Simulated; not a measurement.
Step by step: SbRu, relaxation of cell and atoms

All numbers below come from DFT, PBE, PAW with the program's default frozen-core files, scalar-relativistic.

Command: `dft run input.yaml --threads 1 --pin off --max-ram 2048MiB --backend cpu --events-out ev --progress --plain --runs-dir out` The run took 12 s on 1 thread of Arm Neoverse V2, with other jobs on the host, peak memory 0.36 GiB.

```yaml
crystal:
  lattice:
    - [0.0, 2.7187877792, 2.7187877792]
    - [2.7187877792, 0.0, 2.7187877792]
    - [2.7187877792, 2.7187877792, 0.0]
  atoms:
    - { symbol: Ru, position: [0.0, 0.0, 0.0] }
    - { symbol: Sb, position: [0.5, 0.5, 0.5] }
kpoints:
  mp_grid: { grid: [12, 12, 12] }
scf:
  occupations: { method: fermi_dirac, width: 0.08 }
hamiltonian:
  xc: pbe
  pseudopotentials: { kind: paw }
output:
  forces: true
  stress: true
relax:
  f_tol: 0.005
  max_steps: 80
  cell: {}
```

Spin polarisation is left out, and whether a magnetic state lies lower isn't shown here.

Spin–orbit coupling is left out, though it moves levels of the heavy atoms by tenths of an eV or more.

The cell is built from the rocksalt type as a first guess.

The cutoff is 420 eV; energies and pressures of the walk include the program's estimate of the Pulay term.

Each frame lists the cell vectors (Å), then Cartesian positions (Å); symmetry keeps all forces zero. Free energies count from the first step, -12362.3586 eV.

The walk took 5 evaluations in all; steps that aren't listed are left out.

Step 1: E = 0.0 meV, P = -3.39 GPa

```
cell 0.0000 2.7188 2.7188 2.7188 0.0000 2.7188 2.7188 2.7188 0.0000
Ru    0.0000    0.0000    0.0000
Sb    2.7188    2.7188    2.7188
```

Step 2: E = +9.1 meV, P = 5.25 GPa, step rejected

```
cell 0.0000 2.6623 2.6623 2.6623 0.0000 2.6623 2.6623 2.6623 0.0000
Ru    0.0000    0.0000    0.0000
Sb    2.6623    2.6623    2.6623
```

**Question.** How does the relaxation end?

**Answer.** It converges, with a = 5.388 Å, b = 5.388 Å, c = 5.388 Å, α = 90.00°, β = 90.00°, γ = 90.00° (conventional cell, space group Fm-3m). The last solve (on a basis chosen afresh for the final cell, so its energy is not quite comparable) gives E = -11.7 meV, P = 0.03 GPa:
```
cell 0.0000 2.6942 2.6942 2.6942 0.0000 2.6942 2.6942 2.6942 0.0000
Ru    0.0000    0.0000    0.0000
Sb    2.6942    2.6942    2.6942
```
